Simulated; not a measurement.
# The perfect (4,0) C nanotube, part 2 of 3

What gap, if any, does the (4,0) C nanotube have, and how does it change under strain?

DFT PBE, plane waves, PAW; relaxation of a wire's period (the session's first sound run).

So far. Step 2 (The relaxed wire): The cell's length comes to 4.216 Å with spin left out.

## 3. The perfect wire

This step: DFT PBE, plane waves, PAW; bands of a perfect wire.

At the relaxed period the bands are computed along the axis; those that cross an energy going forward count the channels that a perfect wire would open there.

input.yaml reads:

```yaml
crystal:
  lattice:
    - [9.932, 0.0, 0.0]
    - [0.0, 9.932, 0.0]
    - [0.0, 0.0, 4.2159859096]
  atoms:
    - { symbol: C, position: [0.33018532, 0.499977252, 0.002069777] }
    - { symbol: C, position: [0.499977252, 0.669769184, 0.002069777] }
    - { symbol: C, position: [0.499977252, 0.33018532, 0.002069777] }
    - { symbol: C, position: [0.669769184, 0.499977252, 0.002069777] }
    - { symbol: C, position: [0.33018532, 0.499977252, 0.331263556] }
    - { symbol: C, position: [0.499977252, 0.669769184, 0.331263556] }
    - { symbol: C, position: [0.499977252, 0.33018532, 0.331263556] }
    - { symbol: C, position: [0.669769184, 0.499977252, 0.331263556] }
    - { symbol: C, position: [0.379902052, 0.620052451, 0.502106988] }
    - { symbol: C, position: [0.379902052, 0.379902052, 0.502106988] }
    - { symbol: C, position: [0.620052451, 0.620052451, 0.502106988] }
    - { symbol: C, position: [0.620052451, 0.379902052, 0.502106988] }
    - { symbol: C, position: [0.379902052, 0.620052451, 0.831226346] }
    - { symbol: C, position: [0.379902052, 0.379902052, 0.831226346] }
    - { symbol: C, position: [0.620052451, 0.620052451, 0.831226346] }
    - { symbol: C, position: [0.620052451, 0.379902052, 0.831226346] }
kpoints:
  mp_grid: { grid: [1, 1, 19] }
  band_path: { path: ["Γ", Z], npoints: 90 }
scf:
  occupations: { method: fermi_dirac, width: 0.05 }
hamiltonian:
  xc: pbe
output:
  dos: { e_range: [-5, 4] }
  write_potential: true
  write_density: true
  volumetric_format: npy
```

The run is started by

```bash
dft run input.yaml --threads 4 --pin off --max-ram 16384MiB --backend cpu --events-out ev --progress --plain --runs-dir out
```

Numbers of over 12 decimals in the logs are rounded to 6 here.

What it wrote:

```text
[...]
Crystal: 16 atoms, lattice volume = 415.884 Å³
Basis set: ecut = 420 eV, 8123 PW (Γ)
Bands: 48, of which v1, the nominal top of the filled ones, is band 32 counted from 1 (31 counted from 0)
Symmetry: 16 space group operations
[...]
k-points: 10 of 19
[...]
SCF iter   1: F=—  HF=-4003.157194 eV  |F-HF|=—  |Δ(HF+E_count)|=         —  Δρ=6.95e-3  dr2=1.48e-1  ethr=1.77e-3  ⟨swp⟩=10.8  Hψ=3007  notcnv=0  defer=63
[...]
SCF iter   7: F=-4003.135763 eV  HF=-4003.135763 eV  |F-HF|=3.37e-9  |Δ(HF+E_count)|=   6.86e-8  Δρ=1.29e-6  dr2=6.85e-9  ethr=1.56e-10  ⟨swp⟩=18.9  Hψ=2873  notcnv=0
SCF 1 converged in 7 iterations: F = -4003.135763 eV  dr2 = 6.85e-9
[...]
NSCF: frozen V_eff on 91 k-points
WARN: The output density's exchange-correlation potential varies sharply where the density is thin. Do not read a vacuum level from v_tot or v_xc, or from such a field of the output density. On a cell that repeats whose density bears no net charge and no dipole along the vacuum's axis use v_es (v_loc + v_h of the components); under efield.dipole_correction with no amplitude use v_es + v_field, which holds any externa [...]
SCF converged after 7 iterations
Free energy (F): -4003.135763 eV
[...]
Internal energy: -4003.113525 eV  (E = F + TS)
E sigma→0 (E₀):  -4003.124644 eV
Entropy (-TS):   -0.022238 eV (-1.390 meV/atom)
Fermi energy:    -1.684883 eV
[...]
--- Band table (eV; the first three rows and the last of 10) ---
  k-point 0: bands = [... 28 lower, -2.8599, -2.4069, -2.3903, -1.0479, -1.0479, -0.7551, -0.7551, 2.7783, ... 12 higher]
  k-point 1: bands = [... 28 lower, -2.6389, -2.3972, -2.3808, -1.3169, -1.3169, -0.4986, -0.4986, 2.7342, ... 12 higher]
  k-point 2: bands = [... 28 lower, -2.3690, -2.3530, -2.3067, -1.7015, -1.7015, -0.1495, -0.1495, 2.6055, ... 12 higher]
  k-point 9: bands = [... 28 lower, -4.2282, -4.2282, -1.9937, -1.9849, -0.0062, 0.3533, 1.8454, 1.8949, ... 12 higher]
```

The job ended after 24 s (4 threads of Arm Neoverse V1, shared host; peak memory 1.2 GiB; 94 s of CPU time).

This step gave:

- band gap: 0 eV

Electronic bands along the path, in eV, zero at the Fermi level:

| point | band 29 | band 30 | band 31 | band 32 | band 33 | band 34 | band 35 | band 36 |
| --- | --- | --- | --- | --- | --- | --- | --- | --- |
| Γ | -1.18 | -0.72 | -0.71 | 0.64 | 0.64 | 0.93 | 0.93 | 4.46 |
| halfway | -1.11 | -1.11 | -0.53 | -0.52 | 0.27 | 2.47 | 2.47 | 3.58 |
| Z | -2.67 | -2.67 | -0.31 | -0.30 | 1.85 | 1.86 | 3.52 | 3.57 |

Between Γ and Z the bands cross the Fermi level 3 times, so a perfect wire would conduct at least 3 G₀, with spin left out.

## 4. At a strained period, period over the relaxed period 0.96, k-mesh 1×1×15

This step: DFT PBE, plane waves, PAW; relaxation at a fixed period.

The period is set to 0.96 times the relaxed one and the atoms relax within it: strain changes bond lengths and angles, which shifts the bands against each other. Against the first PBE run of this kind, the mesh along the wire has 15 points against 19.

The cell differs from the one that the last finished run ended in (c 4.216 → 4.047 Å).

input.yaml, as its differences from that of step 3:

```diff
@@ -4,3 +4,3 @@
     - [0.0, 9.932, 0.0]
-    - [0.0, 0.0, 4.2159859096]
+    - [0.0, 0.0, 4.0473464732]
   atoms:
@@ -23,3 +23,3 @@
 kpoints:
-  mp_grid: { grid: [1, 1, 19] }
+  mp_grid: { grid: [1, 1, 15] }
   band_path: { path: ["Γ", Z], npoints: 90 }
@@ -29,6 +29,6 @@
   xc: pbe
+relax:
+  max_steps: 40
+  f_tol: 0.02
 output:
-  dos: { e_range: [-5, 4] }
-  write_potential: true
-  write_density: true
-  volumetric_format: npy
+  stress: true
```

What it wrote:

```text
Warning: output.stress: scf.convergence.dr2_threshold = 1e-7 eV (the SCF's general default) is looser than the 1.6e-9 eV advised for a printed stress (1e-10 eV for each atom of the cell: 16). What an SCF threshold leaves in a stress goes as its square root, and in the free energy as the threshold itself, and one threshold admits the most on a small cell: [figures from the program's tests cut] Every solve of this run  [...]
[...]
Crystal: 16 atoms, lattice volume = 399.249 Å³
Basis set: ecut = 420 eV, 7817 PW (Γ), exchange–correlation on 144×144×60 points (8 copies of the dense FFT grid, shifted against one another)
Bands: 48, of which v1, the nominal top of the filled ones, is band 32 counted from 1 (31 counted from 0)
Symmetry: 16 space group operations
[...]
k-points: 8 of 15
[...]
SCF iter   1: F=—  HF=-4002.316443 eV  |F-HF|=—  |Δ(HF+E_count)|=         —  Δρ=7.36e-3  dr2=1.51e-1  ethr=1.77e-3  ⟨swp⟩=11.0  Hψ=2447  notcnv=0  defer=48
[...]
SCF iter   6: F=-4002.299312 eV  HF=-4002.299312 eV  |F-HF|=6.05e-8  |Δ(HF+E_count)|=   1.25e-6  Δρ=6.85e-6  dr2=2.13e-7  ethr=1.16e-8  ⟨swp⟩=3.0  Hψ=1381  notcnv=0
SCF 1 converged in 6 iterations: F = -4002.299312 eV  dr2 = 2.13e-7
[...]
relax step   1: F+E_penalty+E_count = -4002.29931216 eV  Δ(F+E_penalty+E_count) = +0.000e0 eV  max|allowed force component| = 1.401e0 eV/Å  Δτ_max = 0.0000 Å  (6 SCF iters, dr2 threshold 1.00e-5 eV, accepted)
[...]
SCF iter   4: F=-4002.438506 eV  HF=-4002.438504 eV  |F-HF|=2.87e-6  |Δ(HF+E_count)|=   7.50e-5  Δρ=4.04e-5  dr2=4.11e-6  ethr=1.56e-7  ⟨swp⟩=3.0  Hψ=1520  notcnv=0
SCF 2 converged in 4 iterations: F = -4002.438506 eV  dr2 = 4.11e-6
[...]
relax step   2: F+E_penalty+E_count = -4002.43850637 eV  Δ(F+E_penalty+E_count) = -1.392e-1 eV  max|allowed force component| = 5.557e-1 eV/Å  Δτ_max = 0.0152 Å  (4 SCF iters, dr2 threshold 1.00e-4 eV, accepted)
SCF iter   1: F=—  HF=-4002.462010 eV  |F-HF|=—  |Δ(HF+E_count)|=         —  Δρ=1.46e-3  dr2=6.04e-3  ethr=1.00e-4  ⟨swp⟩=2.4  Hψ=818  notcnv=0  defer=68
[...]
SCF iter   4: F=-4002.460073 eV  HF=-4002.460071 eV  |F-HF|=1.29e-6  |Δ(HF+E_count)|=   3.10e-5  Δρ=2.17e-5  dr2=7.59e-7  ethr=3.02e-8  ⟨swp⟩=3.0  Hψ=1483  notcnv=0
SCF 3 converged in 4 iterations: F = -4002.460073 eV  dr2 = 7.59e-7
[...]
relax step   3: F+E_penalty+E_count = -4002.46007256 eV  Δ(F+E_penalty+E_count) = -2.157e-2 eV  max|allowed force component| = 1.164e-2 eV/Å  Δτ_max = 0.0059 Å  (4 SCF iters, dr2 threshold 1.93e-5 eV, accepted)
[...]
SCF iter   2: F=-4002.460073 eV  HF=-4002.460073 eV  |F-HF|=1.42e-8  |Δ(HF+E_count)|=   2.54e-5  Δρ=2.82e-6  dr2=2.95e-8  ethr=1.56e-10  ⟨swp⟩=3.5  Hψ=1465  notcnv=0
SCF 4 converged in 2 iterations: F = -4002.460073 eV  dr2 = 2.95e-8
relax step   4: F+E_penalty+E_count = -4002.46007262 eV  Δ(F+E_penalty+E_count) = -5.707e-8 eV  max|allowed force component| = 1.167e-2 eV/Å  Δτ_max = 0.0000 Å  (2 SCF iters, accepted)
[...]
the search or the solves at the SCF's close may have found levels that the self-consistency loop had missed (the run counts none). By its estimate they hold under 1e-12 electrons; where the run keeps them, the occupations were computed again with them
the band table was solved once a step of the walk had ended and its energy, with any forces and stress, was formed, with the checks that follow a solve (2721 applications of the Hamiltonian). They found nothing against the state; the energy, forces and stress were not computed again (output.eigenvalues in the input reference)
[...]
SCF converged after 2 iterations
Free energy (F): -4002.460073 eV
[...]
Internal energy: -4002.446854 eV  (E = F + TS)
E sigma→0 (E₀):  -4002.453463 eV
Entropy (-TS):   -0.013218 eV (-0.826 meV/atom)
Fermi energy:    -1.540871 eV
[...]
--- Forces (eV/Å), atoms counted from 1 ---
  atom   1  C     -0.00291521    -0.00000000    -0.01132139
  atom   2  C     -0.00000000     0.00291521    -0.01132139
  atom   3  C      0.00000000    -0.00291521    -0.01132139
  atom   4  C      0.00291521    -0.00000000    -0.01132139
  atom   5  C     -0.00291521    -0.00000000     0.01132139
  atom   6  C      0.00000000     0.00291521     0.01132139
  atom   7  C      0.00000000    -0.00291521     0.01132139
  atom   8  C      0.00291521    -0.00000000     0.01132139
  atom   9  C     -0.00196747     0.00196747    -0.01166810
  atom  10  C     -0.00196747    -0.00196747    -0.01166810
  atom  11  C      0.00196747     0.00196747    -0.01166810
  atom  12  C      0.00196747    -0.00196747    -0.01166810
  atom  13  C     -0.00196747     0.00196747     0.01166810
  atom  14  C     -0.00196747    -0.00196747     0.01166810
  atom  15  C      0.00196747     0.00196747     0.01166810
  atom  16  C      0.00196747    -0.00196747     0.01166810
  max |Σ_I F_I| component: 3.47e-18 eV/Å
--- Stress (GPa, compression-positive) ---
        0.001014       0.000000      -0.000000
        0.000000       0.001014       0.000000
       -0.000000       0.000000      13.491741
  P = ⅓ Tr σ = 4.4979 GPa (44.979 kbar)
--- Band table (eV; the first three rows and the last of 8) ---
  k-point 0: bands = [... 28 lower, -2.5364, -2.5207, -2.3145, -1.0903, -1.0903, -0.2891, -0.2891, 3.0189, ... 12 higher]
  k-point 1: bands = [... 28 lower, -2.5177, -2.5023, -2.1615, -1.3134, -1.3134, -0.0997, -0.0997, 3.0564, ... 12 higher]
  k-point 2: bands = [... 28 lower, -2.4636, -2.4488, -1.8673, -1.7486, -1.7486, 0.2441, 0.2441, 2.8896, ... 12 higher]
  k-point 7: bands = [... 28 lower, -4.0651, -4.0651, -2.0243, -2.0161, 0.0353, 0.5242, 2.0068, 2.0566, ... 12 higher]
--- Relaxed structure (4 steps of the walk, 4 accepted, 0 SCFs on fresh bases) ---
  F+E_penalty+E_count = -4002.46007262 eV   max|allowed force component| = 1.167e-2 eV/Å
  atoms:
    - { symbol: C, position: [0.328448, 0.499977, -0.000784482] }
    - { symbol: C, position: [0.499977, 0.671506, -0.000784482] }
    - { symbol: C, position: [0.499977, 0.328448, -0.000784482] }
    - { symbol: C, position: [0.671506, 0.499977, -0.000784482] }
    - { symbol: C, position: [0.328448, 0.499977, 0.334118] }
    - { symbol: C, position: [0.499977, 0.671506, 0.334118] }
    - { symbol: C, position: [0.499977, 0.328448, 0.334118] }
    - { symbol: C, position: [0.671506, 0.499977, 0.334118] }
    - { symbol: C, position: [0.378673, 0.621281, 0.499248] }
    - { symbol: C, position: [0.378673, 0.378673, 0.499248] }
    - { symbol: C, position: [0.621281, 0.621281, 0.499248] }
    - { symbol: C, position: [0.621281, 0.378673, 0.499248] }
    - { symbol: C, position: [0.378673, 0.621281, 0.834086] }
    - { symbol: C, position: [0.378673, 0.378673, 0.834086] }
    - { symbol: C, position: [0.621281, 0.621281, 0.834086] }
    - { symbol: C, position: [0.621281, 0.378673, 0.834086] }
```

Elapsed: 25 s, on 4 threads; peak memory 1.2 GiB.

Step by step:

| step | energy less that of the first step (eV) | largest force component (eV/Å) |
| --- | --- | --- |
| 1 | 0.0000 | 1.4006 |
| 2 | -0.1392 | 0.5557 |
| 3 | -0.1608 | 0.0116 |
| 4 | -0.1608 | 0.0117 |

Forces are held to the 16 operations that the run works with; a distortion that breaks them can't arise in this run.

The atoms that moved most (Å):

| atom | dx | dy | dz | length |
| --- | --- | --- | --- | --- |
| C11 | 0.012 | 0.012 | -0.012 | 0.021 |
| C15 | 0.012 | 0.012 | 0.012 | 0.021 |
| C9 | -0.012 | 0.012 | -0.012 | 0.021 |
| C12 | 0.012 | -0.012 | -0.012 | 0.021 |
| C13 | -0.012 | 0.012 | 0.012 | 0.021 |
| C16 | 0.012 | -0.012 | 0.012 | 0.021 |
| C10 | -0.012 | -0.012 | -0.012 | 0.021 |
| C14 | -0.012 | -0.012 | 0.012 | 0.021 |

The relaxed structure:

```
C
1.0
     9.93200    0.00000    0.00000
     0.00000    9.93200    0.00000
     0.00000    0.00000    4.04735
C
16
Direct
  0.32845 0.49998 0.99922
  0.49998 0.67151 0.99922
  0.49998 0.32845 0.99922
  0.67151 0.49998 0.99922
  0.32845 0.49998 0.33412
  0.49998 0.67151 0.33412
  0.49998 0.32845 0.33412
  0.67151 0.49998 0.33412
  0.37867 0.62128 0.49925
  0.37867 0.37867 0.49925
  0.62128 0.62128 0.49925
  0.62128 0.37867 0.49925
  0.37867 0.62128 0.83409
  0.37867 0.37867 0.83409
  0.62128 0.62128 0.83409
  0.62128 0.37867 0.83409
```

This step gave:

```
energy at zero smearing : -4002.4535 eV
```

Electronic bands along the path, in eV, zero at the Fermi level:

| point | band 29 | band 30 | band 31 | band 32 | band 33 | band 34 | band 35 | band 36 |
| --- | --- | --- | --- | --- | --- | --- | --- | --- |
| Γ | -1.00 | -0.98 | -0.77 | 0.45 | 0.45 | 1.25 | 1.25 | 4.56 |
| halfway | -1.08 | -1.08 | -0.76 | -0.75 | 0.25 | 2.44 | 2.44 | 3.74 |
| Z | -2.68 | -2.68 | -0.48 | -0.47 | 1.81 | 1.82 | 3.53 | 3.58 |

Bands cross the Fermi level, as under PBE at the relaxed period.

## 5. At a strained period, period over the relaxed period 0.98, k-mesh 1×1×15

The period is set to 0.98 times the relaxed one and the atoms relax within it: strain changes bond lengths and angles, which shifts the bands against each other. Against the first PBE run of this kind, the mesh along the wire has 15 points against 19.

The cell differs from the one that the last finished run ended in (c 4.047 → 4.132 Å).

input.yaml, as its differences from that of step 4:

```diff
@@ -4,3 +4,3 @@
     - [0.0, 9.932, 0.0]
-    - [0.0, 0.0, 4.0473464732]
+    - [0.0, 0.0, 4.1316661914]
   atoms:
```

What it wrote:

```text
[...]
Crystal: 16 atoms, lattice volume = 407.567 Å³
Basis set: ecut = 420 eV, 7977 PW (Γ), exchange–correlation on 144×144×60 points (8 copies of the dense FFT grid, shifted against one another)
Bands: 48, of which v1, the nominal top of the filled ones, is band 32 counted from 1 (31 counted from 0)
Symmetry: 16 space group operations
[...]
- { symbol: C, position: [0.499977, 0.670588, 0.332600] }
    - { symbol: C, position: [0.499977, 0.329367, 0.332600] }
    - { symbol: C, position: [0.670588, 0.499977, 0.332600] }
[...]
- { symbol: C, position: [0.379323, 0.620632, 0.832565] }
    - { symbol: C, position: [0.379323, 0.379323, 0.832565] }
    - { symbol: C, position: [0.620632, 0.620632, 0.832565] }
    - { symbol: C, position: [0.620632, 0.379323, 0.832565] }
[key lines of the parts left out:]
SCF converged after 2 iterations
Free energy (F): -4002.977364 eV
Fermi energy:    -1.621033 eV
P = ⅓ Tr σ = 2.1653 GPa (21.653 kbar)
```

Elapsed: 26 s, on 4 threads; peak memory 1.3 GiB.

The steps of the relaxation:

| step | energy less that of the first step (eV) | largest force component (eV/Å) |
| --- | --- | --- |
| 1 | 0.0000 | 0.6116 |
| 2 | -0.0295 | 0.2490 |
| 3 | -0.0341 | 0.0050 |
| 4 | -0.0341 | 0.0049 |

Forces are held to the 16 operations that the run works with; a distortion that breaks them can't arise in this run.

The relaxed structure:

```cif
data_structure
_symmetry_space_group_name_H-M 'P 1'
_symmetry_Int_Tables_number 1
_cell_length_a 9.9320
_cell_length_b 9.9320
_cell_length_c 4.1317
_cell_angle_alpha 90.000
_cell_angle_beta 90.000
_cell_angle_gamma 90.000
_cell_volume 407.57
loop_
_atom_site_label
_atom_site_type_symbol
_atom_site_fract_x
_atom_site_fract_y
_atom_site_fract_z
_atom_site_occupancy
C1 C 0.32937 0.49998 0.00073 1
C2 C 0.49998 0.67059 0.00073 1
C3 C 0.49998 0.32937 0.00073 1
C4 C 0.67059 0.49998 0.00073 1
C5 C 0.32937 0.49998 0.33260 1
C6 C 0.49998 0.67059 0.33260 1
C7 C 0.49998 0.32937 0.33260 1
C8 C 0.67059 0.49998 0.33260 1
C9 C 0.37932 0.62063 0.50077 1
C10 C 0.37932 0.37932 0.50077 1
C11 C 0.62063 0.62063 0.50077 1
C12 C 0.62063 0.37932 0.50077 1
C13 C 0.37932 0.62063 0.83256 1
C14 C 0.37932 0.37932 0.83256 1
C15 C 0.62063 0.62063 0.83256 1
C16 C 0.62063 0.37932 0.83256 1
```

Electronic bands along the path, in eV, zero at the Fermi level:

| point | band 29 | band 30 | band 31 | band 32 | band 33 | band 34 | band 35 | band 36 |
| --- | --- | --- | --- | --- | --- | --- | --- | --- |
| Γ | -0.97 | -0.85 | -0.83 | 0.56 | 0.56 | 1.09 | 1.09 | 4.58 |
| halfway | -1.09 | -1.09 | -0.64 | -0.63 | 0.28 | 2.47 | 2.47 | 3.67 |
| Z | -2.67 | -2.67 | -0.38 | -0.38 | 1.85 | 1.85 | 3.54 | 3.59 |

Bands cross the Fermi level, as under PBE at the relaxed period.

## 6. Strain along the wire, period over the relaxed period 1.02, k-mesh 1×1×14

The period is set to 1.02 times the relaxed one and the atoms relax within it: strain changes bond lengths and angles, which shifts the bands against each other. Against the first PBE run of this kind, the mesh along the wire has 14 points against 19.

The cell differs from the one that the last finished run ended in (c 4.132 → 4.300 Å).

input.yaml, as its differences from that of step 5:

```diff
@@ -4,3 +4,3 @@
     - [0.0, 9.932, 0.0]
-    - [0.0, 0.0, 4.1316661914]
+    - [0.0, 0.0, 4.3003056278]
   atoms:
@@ -23,3 +23,3 @@
 kpoints:
-  mp_grid: { grid: [1, 1, 15] }
+  mp_grid: { grid: [1, 1, 14] }
   band_path: { path: ["Γ", Z], npoints: 90 }
```

What it wrote:

```text
[...]
Crystal: 16 atoms, lattice volume = 424.202 Å³
Basis set: ecut = 420 eV, 8267 PW (Γ), exchange–correlation on 144×144×60 points (8 copies of the dense FFT grid, shifted against one another)
Bands: 48, of which v1, the nominal top of the filled ones, is band 32 counted from 1 (31 counted from 0)
Symmetry: 16 space group operations
[...]
- { symbol: C, position: [0.499977, 0.668996, 0.330180] }
    - { symbol: C, position: [0.499977, 0.330958, 0.330180] }
    - { symbol: C, position: [0.668996, 0.499977, 0.330180] }
[...]
- { symbol: C, position: [0.380450, 0.619505, 0.830135] }
    - { symbol: C, position: [0.380450, 0.380450, 0.830135] }
    - { symbol: C, position: [0.619505, 0.619505, 0.830135] }
    - { symbol: C, position: [0.619505, 0.380450, 0.830135] }
[key lines of the parts left out:]
SCF converged after 2 iterations
Free energy (F): -4002.983396 eV
Fermi energy:    -1.728166 eV
P = ⅓ Tr σ = -2.0304 GPa (-20.304 kbar)
```

Run time: 27 s. Hardware: 4 threads; peak memory 1.3 GiB.

Step by step:

| step | energy less that of the first step (eV) | largest force component (eV/Å) |
| --- | --- | --- |
| 1 | 0.0000 | 0.4264 |
| 2 | -0.0198 | 0.1835 |
| 3 | -0.0226 | 0.0142 |
| 4 | -0.0226 | 0.0141 |

Forces are held to the 16 operations that the run works with; a distortion that breaks them can't arise in this run.

Final coordinates:

```
C
1.0
     9.93200    0.00000    0.00000
     0.00000    9.93200    0.00000
     0.00000    0.00000    4.30031
C
16
Direct
  0.33096 0.49998 0.00315
  0.49998 0.66900 0.00315
  0.49998 0.33096 0.00315
  0.66900 0.49998 0.00315
  0.33096 0.49998 0.33018
  0.49998 0.66900 0.33018
  0.49998 0.33096 0.33018
  0.66900 0.49998 0.33018
  0.38045 0.61950 0.50320
  0.38045 0.38045 0.50320
  0.61950 0.61950 0.50320
  0.61950 0.38045 0.50320
  0.38045 0.61950 0.83014
  0.38045 0.38045 0.83014
  0.61950 0.61950 0.83014
  0.61950 0.38045 0.83014
```

Bands cross the Fermi level, as under PBE at the relaxed period.

[end of part 2 of 3]

[Logs are printed without paths, hosts, clocks, repeated set-up lines and the standing remarks that a program may print on its own settings, such as how far it seeks lower states.]

[Hosts, paths, dates, database ids (printed as entryN), source tags and the programs' standing remarks are cut or masked in the printed files.]
